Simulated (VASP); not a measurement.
A run of VASP 6.6.1 is set up as follows.

The input INCAR:

```
ALGO = Fast
EDIFF = 1E-6
ENCUT = 520
GGA = PE
ISIF = 2
ISMEAR = 0
LASPH = T
LCHARG = F
LREAL = F
LWAVE = F
NBANDS = 15
NELM = 80
PREC = Accurate
SIGMA = 0.01
```

File KPOINTS:

```
k-points
0
Gamma
  12 12 4
```

File POSCAR:

```
SiS2
1.0
    3.2811377179      0.0000000000      0.0000000000
   -1.6405688589      2.8415486170      0.0000000000
    0.0000000000      0.0000000000      5.8925371355
Si S
1 2
Direct
    0.0000000000      0.0000000000      0.0000000000
    0.3333333333      0.6666666667      0.2228893843
    0.6666666667      0.3333333333      0.7771106157
```

Potentials or basis: VASP PAW PBE potentials, release 64 (Si, S).

Command:

```bash
$ cat potpaw_PBE.64/Si/POTCAR potpaw_PBE.64/S/POTCAR > POTCAR
$ mpirun -np 1 vasp_std > vasp.out
```

Task: What does it give for the pressure?

Result: 2.3 GPa.

Task: Estimate the band gap on the k mesh.

Result: 1.39 eV, indirect (least direct gap 1.96 eV).

Task: What does it give for the largest force?

Result: 0.124 eV/Å.

Stress tensor (GPa, compression positive):
```
1.93 0.00 0.00
0.00 1.93 0.00
0.00 0.00 2.90
```

Caveat: this functional lacks dispersion, which binds the layers, so the pressure and a relaxed spacing across them are unreliable. PBE gaps usually lie below the measured ones, often by a third to a half.

Timing: the PBE single point behind this (3 atoms in its input) needed 68 s of wall time on one MPI rank of AMD EPYC 7R43 (Zen 3). The host was shared with other jobs, which can slow a run.
